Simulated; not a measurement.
# The perfect armchair BP nanoribbon (N = 4, H edges), part 3 of 4

Aim: is the armchair BP nanoribbon (N = 4, H edges) a metal or a semiconductor?

DFT PBE, plane waves, PAW; relaxation of a wire's period (the session's first sound run).

So far, band gap (eV): step 3 (the perfect wire, PBE) 1.71; step 4 (levels at the same atoms, level LDA, cutoff 420 eV, LDA PBE) 1.67; step 5 (levels at the same atoms, level PBEsol, cutoff 420 eV, PBEsol PBE) 1.69; step 6 (another level of theory, level r2SCAN, cutoff 500 eV, r2SCAN PBE) 1.91.

**7. Levels at the same atoms, level HSE06, cutoff 420 eV**

This step: DFT HSE06, plane waves, PAW; levels of a perfect wire at the PBE geometry.

The atoms stay at the PBE geometry and the functional changes. HSE06 mixes in a quarter of short-range exact exchange, which removes part of the self-interaction that closes gaps; it is dear, so the mesh is thinner and no path is run. Against the first PBE run of this kind, the mesh along the wire has 6 points against 15.

File input.yaml:

```yaml
crystal:
  lattice:
    - [14.223, 0.0, 0.0]
    - [0.0, 7.0, 0.0]
    - [0.0, 0.0, 5.6020749463]
  atoms:
    - { symbol: B, position: [0.330135341, 0.5, 0.002112853] }
    - { symbol: B, position: [0.555727799, 0.5, 0.003940593] }
    - { symbol: P, position: [0.33519528, 0.5, 0.325408586] }
    - { symbol: P, position: [0.556922456, 0.5, 0.337010435] }
    - { symbol: H, position: [0.743712456, 0.5, 0.400336779] }
    - { symbol: H, position: [0.249478923, 0.5, 0.451800073] }
    - { symbol: B, position: [0.444247724, 0.5, 0.503940593] }
    - { symbol: B, position: [0.669840182, 0.5, 0.502112853] }
    - { symbol: P, position: [0.443053067, 0.5, 0.837010435] }
    - { symbol: P, position: [0.664780244, 0.5, 0.825408586] }
    - { symbol: H, position: [0.256263067, 0.5, 0.900336779] }
    - { symbol: H, position: [0.7504966, 0.5, 0.951800073] }
kpoints:
  mp_grid: { grid: [1, 1, 6] }
scf:
  occupations: { method: fermi_dirac, width: 0.05 }
hamiltonian:
  xc: hse06
```

The run is started by

```sh
> dft run input.yaml --threads 8 --pin off --max-ram 16384MiB --backend cpu --events-out ev --progress --plain --runs-dir out
```

Numbers of over 12 decimals in the logs are rounded to 6 here.

The log of the run:

```text
exact exchange: scf.exx.singularity resolves to wigner_seitz, which cuts the screened interaction at the faces of the exchange supercell's Wigner-Seitz cell, so that each pair interacts once, at the shortest of its separations (the periodic images that this leaves out come, for a point-like exchange hole, to about 0.041 eV on a filled level). The cut falls within the interaction's reach, and what an exchange supercel [...]
[...]
Crystal: 12 atoms, lattice volume = 557.748 Å³
[...]
Fermi energy:    -1.947973 eV
[...]
--- Band table (eV) ---
  k-point 0: bands = [... 14 lower, -5.4987, -5.1577, -3.1967, -3.0931, -0.8106, -0.5396]
  k-point 1: bands = [... 14 lower, -5.7049, -5.0599, -3.7718, -3.2781, -0.4568, -0.1260]
  k-point 2: bands = [... 14 lower, -6.0954, -4.8950, -4.5922, -3.7355, -0.1683, 0.8559]
  k-point 3: bands = [... 14 lower, -5.6064, -5.6064, -4.2641, -4.2641, 0.3383, 0.3383]
  guard bands above this table: 10 of the run's 30 bands. The solve was not asked for them (output.publish_guard_bands: true or output.eigenvalues: true publishes all)
[key lines of the parts left out:]
Free energy (F): -3711.751085 eV
```

Elapsed: 17 s, on 8 threads of AMD EPYC 9R14 (Zen 4), shared host; peak memory 1.4 GiB; 1.9 min of CPU time.

The gap is 2.28 eV, against 1.71 eV under PBE at the relaxed period.

**8. The series together**

Times are for 8 threads of AMD EPYC 9R14 (Zen 4), shared host. Results by setting:

```
no.   level  band gap (eV)   time  memory (GiB)
  1     LDA          1.671  7.3 s           1.4
  2  PBEsol          1.693    6 s           1.4
  3  r2SCAN          1.915   12 s           2.4
  4   HSE06          2.283   17 s           1.4
```

**9. Strain along the wire, period over the relaxed period 1.06, k-mesh 1×1×11**

This step: DFT PBE, plane waves, PAW; relaxation at a fixed period.

The period is set to 1.06 times the relaxed one and the atoms relax within it: strain changes bond lengths and angles, which shifts the bands against each other. Against the first PBE run of this kind, the mesh along the wire has 11 points against 15.

The cell differs from the one that the last finished run ended in (c 5.602 → 5.938 Å).

Changes to input.yaml since step 7:

```diff
@@ -4,3 +4,3 @@
     - [0.0, 7.0, 0.0]
-    - [0.0, 0.0, 5.6020749463]
+    - [0.0, 0.0, 5.9381994431]
   atoms:
@@ -19,3 +19,4 @@
 kpoints:
-  mp_grid: { grid: [1, 1, 6] }
+  mp_grid: { grid: [1, 1, 11] }
+  band_path: { path: ["Γ", Z], npoints: 50 }
 scf:
@@ -23,2 +24,7 @@
 hamiltonian:
-  xc: hse06
+  xc: pbe
+relax:
+  max_steps: 40
+  f_tol: 0.02
+output:
+  stress: true
```

The log of the run:

```text
Warning: output.stress: scf.convergence.dr2_threshold = 1e-7 eV (the SCF's general default) is looser than the 1.2e-9 eV advised for a printed stress (1e-10 eV for each atom of the cell: 12). What an SCF threshold leaves in a stress goes as its square root, and in the free energy as the threshold itself, and one threshold admits the most on a small cell: [figures from the program's tests cut] Every solve of this run  [...]
[...]
Crystal: 12 atoms, lattice volume = 591.213 Å³
Basis set: ecut = 420 eV, 11523 PW (Γ), exchange–correlation on 192×96×80 points (8 copies of the dense FFT grid, shifted against one another)
Bands: 30, of which v1, the nominal top of the filled ones, is band 18 counted from 1 (17 counted from 0)
Symmetry: 4 space group operations
[...]
k-points: 6 of 11 (time reversal used)
[...]
SCF iter   1: F=—  HF=-3708.815000 eV  |F-HF|=—  |Δ(HF+E_count)|=         —  Δρ=1.57e-3  dr2=2.31e-2  ethr=1.77e-3  ⟨swp⟩=8.8  Hψ=1187  notcnv=0  defer=7
[...]
SCF iter   6: F=-3708.829691 eV  HF=-3708.829690 eV  |F-HF|=1.05e-6  |Δ(HF+E_count)|=   2.84e-6  Δρ=1.06e-5  dr2=8.75e-7  ethr=2.76e-8  ⟨swp⟩=3.0  Hψ=655  notcnv=0
SCF 1 converged in 6 iterations: F = -3708.829691 eV  dr2 = 8.75e-7
[...]
relax step   1: F+E_penalty+E_count = -3708.82969062 eV  Δ(F+E_penalty+E_count) = +0.000e0 eV  max|allowed force component| = 7.608e-1 eV/Å  Δτ_max = 0.0000 Å  (6 SCF iters, dr2 threshold 1.00e-5 eV, accepted)
[...]
SCF iter   5: F=-3709.006584 eV  HF=-3709.006591 eV  |F-HF|=6.56e-6  |Δ(HF+E_count)|=   2.42e-5  Δρ=5.76e-5  dr2=2.52e-5  ethr=1.00e-7  ⟨swp⟩=4.2  Hψ=724  notcnv=0
SCF 2 converged in 5 iterations: F = -3709.006584 eV  dr2 = 2.52e-5
[...]
relax step   2: F+E_penalty+E_count = -3709.00658445 eV  Δ(F+E_penalty+E_count) = -1.769e-1 eV  max|allowed force component| = 4.048e-1 eV/Å  Δτ_max = 0.0963 Å  (5 SCF iters, dr2 threshold 3.62e-5 eV, accepted)
SCF iter   1: F=—  HF=-3709.065720 eV  |F-HF|=—  |Δ(HF+E_count)|=         —  Δρ=3.93e-3  dr2=8.09e-2  ethr=2.12e-3  ⟨swp⟩=4.0  Hψ=480  notcnv=0  defer=26
[...]
SCF iter   6: F=-3709.046500 eV  HF=-3709.046501 eV  |F-HF|=2.64e-7  |Δ(HF+E_count)|=   2.43e-7  Δρ=1.01e-5  dr2=1.05e-6  ethr=2.84e-8  ⟨swp⟩=5.0  Hψ=582  notcnv=0
SCF 3 converged in 6 iterations: F = -3709.046500 eV  dr2 = 1.05e-6
[...]
relax step   3: F+E_penalty+E_count = -3709.04650048 eV  Δ(F+E_penalty+E_count) = -3.992e-2 eV  max|allowed force component| = 6.651e-2 eV/Å  Δτ_max = 0.0692 Å  (6 SCF iters, dr2 threshold 1.02e-5 eV, accepted)
SCF iter   1: F=—  HF=-3709.047014 eV  |F-HF|=—  |Δ(HF+E_count)|=         —  Δρ=3.50e-4  dr2=6.11e-4  ethr=1.41e-5  ⟨swp⟩=2.8  Hψ=437  notcnv=0  defer=27
[...]
SCF iter   5: F=-3709.046846 eV  HF=-3709.046846 eV  |F-HF|=4.52e-8  |Δ(HF+E_count)|=   6.28e-8  Δρ=3.19e-6  dr2=9.23e-8  ethr=2.78e-10  ⟨swp⟩=6.0  Hψ=662  notcnv=0
SCF 4 converged in 5 iterations: F = -3709.046846 eV  dr2 = 9.23e-8
relax step   4: F+E_penalty+E_count = -3709.04684568 eV  Δ(F+E_penalty+E_count) = -3.452e-4 eV  max|allowed force component| = 1.013e-2 eV/Å  Δτ_max = 0.0045 Å  (5 SCF iters, accepted)
[...]
the band table was solved once a step of the walk had ended and its energy, with any forces and stress, was formed, with the checks that follow a solve (1451 applications of the Hamiltonian). They found nothing against the state; the energy, forces and stress were not computed again (output.eigenvalues in the input reference)
[...]
SCF converged after 5 iterations
Free energy (F): -3709.046846 eV
[...]
Internal energy: -3709.046846 eV  (E = F + TS)
E sigma→0 (E₀):  -3709.046846 eV
Entropy (-TS):   -0.000000 eV (-0.000 meV/atom)
Fermi energy:    -2.042823 eV
[...]
--- Forces (eV/Å), atoms counted from 1 ---
  atom   1  B     -0.00139722     0.00000000    -0.00650486
  atom   2  B      0.00978638     0.00000000    -0.00141503
  atom   3  P     -0.00658311     0.00000000     0.00610599
  atom   4  P      0.01013179     0.00000000     0.00174739
  atom   5  H      0.00292507     0.00000000     0.00367117
  atom   6  H     -0.00251120     0.00000000    -0.00358947
  atom   7  B     -0.00978638     0.00000000    -0.00141503
  atom   8  B      0.00139722     0.00000000    -0.00650486
  atom   9  P     -0.01013179     0.00000000     0.00174739
  atom  10  P      0.00658311     0.00000000     0.00610599
  atom  11  H     -0.00292507     0.00000000     0.00367117
  atom  12  H      0.00251120     0.00000000    -0.00358947
  max |Σ_I F_I| component: 3.04e-5 eV/Å
--- Stress (GPa, compression-positive) ---
        0.028288       0.000000       0.000000
        0.000000       0.241601       0.000000
        0.000000       0.000000      -3.208269
  P = ⅓ Tr σ = -0.9795 GPa (-9.795 kbar)
--- Band table (eV; the first three rows and the last of 6) ---
  k-point 0: bands = [... 14 lower, -4.8644, -4.5232, -3.2599, -2.8171, -1.2891, -1.1100, 1.1213, 1.2228, ... 8 higher]
  k-point 1: bands = [... 14 lower, -4.8973, -4.5016, -3.4062, -2.8746, -1.1053, -1.0634, 0.9843, 1.2099, ... 8 higher]
  k-point 2: bands = [... 14 lower, -4.9918, -4.4407, -3.7335, -3.0287, -0.9357, -0.6661, 0.7774, 1.0298, ... 8 higher]
  k-point 5: bands = [... 14 lower, -5.2003, -4.9018, -3.9288, -3.7138, -0.2551, 0.0257, 0.4287, 0.5219, ... 8 higher]
--- Relaxed structure (4 steps of the walk, 4 accepted, 0 SCFs on fresh bases) ---
  F+E_penalty+E_count = -3709.04684568 eV   max|allowed force component| = 1.013e-2 eV/Å
  atoms:
    - { symbol: B, position: [0.335178, 0.500000, 0.00956143] }
    - { symbol: B, position: [0.555205, 0.500000, 0.00670709] }
    - { symbol: P, position: [0.339518, 0.500000, 0.319844] }
    - { symbol: P, position: [0.555952, 0.500000, 0.333939] }
    - { symbol: H, position: [0.741519, 0.500000, 0.426643] }
    - { symbol: H, position: [0.250337, 0.500000, 0.423915] }
    - { symbol: B, position: [0.444771, 0.500000, 0.506707] }
    - { symbol: B, position: [0.664797, 0.500000, 0.509561] }
    - { symbol: P, position: [0.444023, 0.500000, 0.833939] }
    - { symbol: P, position: [0.660457, 0.500000, 0.819844] }
    - { symbol: H, position: [0.258456, 0.500000, 0.926643] }
    - { symbol: H, position: [0.749639, 0.500000, 0.923915] }
```

Run time: 9.6 s. Hardware: 8 threads; peak memory 1.5 GiB.

Relaxation path:

```
step  energy less that of the first step (eV)  largest force component (eV/Å)
   1                                   0.0000                          0.7608
   2                                  -0.1769                          0.4048
   3                                  -0.2168                          0.0665
   4                                  -0.2172                          0.0101
```

Forces are held to the 4 operations that the run works with; a distortion that breaks them can't arise in this run.

The atoms that moved most (Å):

```
atom      dx     dy      dz  length
  H6   0.012  0.000  -0.166   0.166
 H12  -0.012  0.000  -0.166   0.166
 H11   0.031  0.000   0.156   0.159
  H5  -0.031  0.000   0.156   0.159
  B1   0.072  0.000   0.044   0.084
  B8  -0.072  0.000   0.044   0.084
 P10  -0.061  0.000  -0.033   0.070
  P3   0.061  0.000  -0.033   0.070
```

Final coordinates:

```cif
data_structure
_symmetry_space_group_name_H-M 'P 1'
_symmetry_Int_Tables_number 1
_cell_length_a 14.2230
_cell_length_b 7.0000
_cell_length_c 5.9382
_cell_angle_alpha 90.000
_cell_angle_beta 90.000
_cell_angle_gamma 90.000
_cell_volume 591.21
loop_
_atom_site_label
_atom_site_type_symbol
_atom_site_fract_x
_atom_site_fract_y
_atom_site_fract_z
_atom_site_occupancy
B1 B 0.33518 0.50000 0.00956 1
B2 B 0.55520 0.50000 0.00671 1
P3 P 0.33952 0.50000 0.31984 1
P4 P 0.55595 0.50000 0.33394 1
H5 H 0.74152 0.50000 0.42664 1
H6 H 0.25034 0.50000 0.42392 1
B7 B 0.44477 0.50000 0.50671 1
B8 B 0.66480 0.50000 0.50956 1
P9 P 0.44402 0.50000 0.83394 1
P10 P 0.66046 0.50000 0.81984 1
H11 H 0.25846 0.50000 0.92664 1
H12 H 0.74964 0.50000 0.92392 1
```

This step gave:

| Property | Result |
| --- | --- |
| band gap | 1.528 eV |

The electronic bands at the labelled points (eV, zero at the Fermi level):

```
  point  band 15  band 16  band 17  band 18  band 19  band 20  band 21  band 22
      Γ    -2.82    -2.48    -1.22    -0.77     0.75     0.93     3.16     3.27
halfway    -3.06    -2.34    -1.95    -1.14     1.24     1.78     2.74     2.88
      Z    -3.01    -3.01    -1.78    -1.78     1.93     1.93     2.51     2.51
```

The gap is 1.53 eV, against 1.71 eV under PBE at the relaxed period.

**10. Strain along the wire, period over the relaxed period 0.94, k-mesh 1×1×12**

The period is set to 0.94 times the relaxed one and the atoms relax within it: strain changes bond lengths and angles, which shifts the bands against each other. Against the first PBE run of this kind, the mesh along the wire has 12 points against 15.

The cell differs from the one that the last finished run ended in (c 5.938 → 5.266 Å).

Changes to input.yaml since step 9:

```diff
@@ -4,3 +4,3 @@
     - [0.0, 7.0, 0.0]
-    - [0.0, 0.0, 5.9381994431]
+    - [0.0, 0.0, 5.2659504495]
   atoms:
@@ -19,3 +19,3 @@
 kpoints:
-  mp_grid: { grid: [1, 1, 11] }
+  mp_grid: { grid: [1, 1, 12] }
   band_path: { path: ["Γ", Z], npoints: 50 }
```

The log of the run:

```text
[...]
Crystal: 12 atoms, lattice volume = 524.283 Å³
Basis set: ecut = 420 eV, 10253 PW (Γ), exchange–correlation on 192×96×72 points (8 copies of the dense FFT grid, shifted against one another)
Bands: 30, of which v1, the nominal top of the filled ones, is band 18 counted from 1 (17 counted from 0)
Symmetry: 4 space group operations
[...]
- { symbol: H, position: [0.746591, 0.500000, 0.374469] }
    - { symbol: H, position: [0.248894, 0.500000, 0.481375] }
    - { symbol: B, position: [0.443539, 0.500000, 0.498289] }
    - { symbol: B, position: [0.675319, 0.500000, 0.493565] }
    - { symbol: P, position: [0.441514, 0.500000, 0.841729] }
    - { symbol: P, position: [0.669218, 0.500000, 0.831183] }
    - { symbol: H, position: [0.253385, 0.500000, 0.874469] }
    - { symbol: H, position: [0.751081, 0.500000, 0.981375] }
[key lines of the parts left out:]
SCF converged after 2 iterations
Free energy (F): -3708.987940 eV
Fermi energy:    -1.556346 eV
P = ⅓ Tr σ = 1.4444 GPa (14.444 kbar)
```

Run time: 9.8 s. Hardware: 8 threads; peak memory 1.4 GiB; 70 s of CPU time.

The steps of the relaxation:

```
step  energy less that of the first step (eV)  largest force component (eV/Å)
   1                                   0.0000                          1.9078
   2                                  -0.2569                          0.9385
   3                                  -0.3489                          0.1016
   4                                  -0.3498                          0.0194
   5                                  -0.3498                          0.0195
```

The run keeps the 4 symmetry operations that it works with, so distortions that break them were not tested.

The atoms that moved most (Å):

```
atom      dx     dy      dz  length
 H12   0.008  0.000   0.156   0.156
  H6  -0.008  0.000   0.156   0.156
  H5   0.041  0.000  -0.136   0.142
 H11  -0.041  0.000  -0.136   0.142
  B8   0.078  0.000  -0.045   0.090
  B1  -0.078  0.000  -0.045   0.090
  P3  -0.063  0.000   0.030   0.070
 P10   0.063  0.000   0.030   0.070
```

The relaxed structure:

```xyz
12
Lattice="14.2230 0.0000 0.0000 0.0000 7.0000 0.0000 0.0000 0.0000 5.2660" Properties=species:S:1:pos:R:3
B     4.6176    3.5000   -0.0339
B     7.9142    3.5000   -0.0090
P     4.7044    3.5000    1.7440
P     7.9430    3.5000    1.7995
H    10.6188    3.5000    1.9719
H     3.5400    3.5000    2.5349
B     6.3085    3.5000    2.6240
B     9.6051    3.5000    2.5991
P     6.2797    3.5000    4.4325
P     9.5183    3.5000    4.3770
H     3.6039    3.5000    4.6049
H    10.6826    3.5000    5.1679
```

This step gave:

- band gap: 1.661 eV

The electronic bands at the labelled points (eV, zero at the Fermi level):

```
  point  band 15  band 16  band 17  band 18  band 19  band 20  band 21  band 22
      Γ    -3.00    -2.80    -1.12    -0.83     0.83     1.06     2.49     2.91
halfway    -2.99    -2.77    -1.94    -1.40     1.06     2.04     2.72     2.74
      Z    -3.25    -3.25    -2.12    -2.12     1.59     1.59     3.01     3.01
```

The gap is 1.66 eV, against 1.71 eV under PBE at the relaxed period.

(Part 3 of 4 ends here.)

[Logs are printed without paths, hosts, clocks, repeated set-up lines and the standing remarks that a program may print on its own settings, such as how far it seeks lower states.]

[Hosts, paths, dates, database ids (printed as entryN), source tags and the programs' standing remarks are cut or masked in the printed files.]
